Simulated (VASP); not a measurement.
# KTaO₃: response to an epitaxial strain

KTaO₃, Pm-3m (no. 221), 5 atoms in the cell. PBE, relaxations at fixed in-plane lattice; PAW potentials Ta_pv, K_sv, O (PBE set).

## Input

INCAR.step1:
```
SYSTEM = KTaO3
PREC = Accurate
ENCUT = 700
EDIFF = 1E-8
ISMEAR = 0
SIGMA = 0.05
LREAL = .FALSE.
LASPH = .TRUE.
NELM = 100
ALGO = Normal
LWAVE = .FALSE.
LCHARG = .FALSE.
IBRION = 2
NSW = 60
ISIF = 3
EDIFFG = -0.002
POTIM = 0.5
KPAR = 4
```

INCAR.step2, as INCAR.step1 but for:
```
- EDIFFG = -0.002
+ EDIFFG = -5E-4
+ LATTICE_CONSTRAINTS = .FALSE. .FALSE. .TRUE.
```

KPOINTS:
```
Automatic mesh
0
Gamma
  8 8 8
  0 0 0
```

POSCAR.step1:
```
KTaO3
1.0
    3.9883000000      0.0000000000      0.0000000000
    0.0000000000      3.9883000000      0.0000000000
    0.0000000000      0.0000000000      3.9883000000
Ta K O
1 1 3
Direct
    0.0000000000      0.0000000000      0.0000000000
    0.5000000000      0.5000000000      0.5000000000
    0.0000000000      0.0000000000      0.5000000000
    0.0000000000      0.5000000000      0.0000000000
    0.5000000000      0.0000000000      0.0000000000
```

POSCAR.step2:
```
KTaO3
1.0
    4.0269074588      0.0000000000      0.0000000000
    0.0000000000      4.0269074588      0.0000000000
    0.0000000000      0.0000000000      4.0269074588
Ta K O
1 1 3
Direct
    0.0000000000      0.0000000000      0.0000000000
    0.5000000000      0.5000000000      0.5000000000
    0.0000000000      0.0000000000      0.5000000000
    0.0000000000      0.5000000000      0.0000000000
    0.5000000000      0.0000000000      0.0000000000
```

POSCAR.step4:
```
KTaO3
1.0
    3.9866383842      0.0000000000      0.0000000000
    0.0000000000      3.9866383842      0.0000000000
    0.0000000000      0.0000000000      4.0269074588
Ta K O
1 1 3
Direct
    0.0000000000      0.0000000000      0.0000000000
    0.5000000000      0.5000000000      0.5000000000
    0.0000000000      0.0000000000      0.5000000000
    0.0000000000      0.5000000000      0.0000000000
    0.5000000000      0.0000000000      0.0000000000
```

POSCAR.step6:
```
KTaO3
1.0
    4.0067729215      0.0000000000      0.0000000000
    0.0000000000      4.0067729215      0.0000000000
    0.0000000000      0.0000000000      4.0269074588
Ta K O
1 1 3
Direct
    0.0000000000      0.0000000000      0.0000000000
    0.5000000000      0.5000000000      0.5000000000
    0.0000000000      0.0000000000      0.5000000000
    0.0000000000      0.5000000000      0.0000000000
    0.5000000000      0.0000000000      0.0000000000
```

POSCAR.step8:
```
KTaO3
1.0
    4.0470419961      0.0000000000      0.0000000000
    0.0000000000      4.0470419961      0.0000000000
    0.0000000000      0.0000000000      4.0269074588
Ta K O
1 1 3
Direct
    0.0000000000      0.0000000000      0.0000000000
    0.5000000000      0.5000000000      0.5000000000
    0.0000000000      0.0000000000      0.5000000000
    0.0000000000      0.5000000000      0.0000000000
    0.5000000000      0.0000000000      0.0000000000
```

POSCAR.step10:
```
KTaO3
1.0
    4.0671765333      0.0000000000      0.0000000000
    0.0000000000      4.0671765333      0.0000000000
    0.0000000000      0.0000000000      4.0269074588
Ta K O
1 1 3
Direct
    0.0000000000      0.0000000000      0.0000000000
    0.5000000000      0.5000000000      0.5000000000
    0.0000000000      0.0000000000      0.5000000000
    0.0000000000      0.5000000000      0.0000000000
    0.5000000000      0.0000000000      0.0000000000
```

Commands (each step's output is kept before the next begins):
```
cat potpaw_PBE.64/Ta_pv/POTCAR potpaw_PBE.64/K_sv/POTCAR potpaw_PBE.64/O/POTCAR > POTCAR
cp INCAR.step1 INCAR
cp POSCAR.step1 POSCAR
mpirun -np 4 vasp_std > vasp.out
# POSCAR: the relaxed cell with a and b scaled by 1
cp INCAR.step2 INCAR
cp POSCAR.step2 POSCAR
mpirun -np 4 vasp_std > vasp.out
cp CONTCAR POSCAR
mpirun -np 4 vasp_std > vasp.out
# POSCAR: the relaxed cell with a and b scaled by 0.99
cp POSCAR.step4 POSCAR
mpirun -np 4 vasp_std > vasp.out
cp CONTCAR POSCAR
mpirun -np 4 vasp_std > vasp.out
# POSCAR: the relaxed cell with a and b scaled by 0.995
cp POSCAR.step6 POSCAR
mpirun -np 4 vasp_std > vasp.out
cp CONTCAR POSCAR
mpirun -np 4 vasp_std > vasp.out
# POSCAR: the relaxed cell with a and b scaled by 1.005
cp POSCAR.step8 POSCAR
mpirun -np 4 vasp_std > vasp.out
cp CONTCAR POSCAR
mpirun -np 4 vasp_std > vasp.out
# POSCAR: the relaxed cell with a and b scaled by 1.01
cp POSCAR.step10 POSCAR
mpirun -np 4 vasp_std > vasp.out
cp CONTCAR POSCAR
mpirun -np 4 vasp_std > vasp.out
```

## Result

- d ln c / d ln a, c relaxed at each in-plane lattice: -0.36
- Biaxial modulus (GPa): 466

Cells held at set in-plane strains, c relaxed:

| In-plane strain (%) | c (Å) | In-plane stress (GPa, compression positive) | Energy (meV/atom) | Gap on the mesh (eV) |
|---|---|---|---|---|
| -1.0 | 4.0422 | 4.96 | 4.4 | 2.14 |
| -0.5 | 4.0346 | 2.42 | 1.2 | 2.13 |
| 0.0 | 4.0271 | 0.02 | 0.0 | 2.11 |
| 0.5 | 4.0199 | -2.24 | 0.7 | 2.08 |
| 1.0 | 4.0130 | -4.37 | 3.2 | 2.05 |

VASP 6.6.1 took 741 s on 4 cores (AMD EPYC 9R45 (Zen 5)), a shared host.
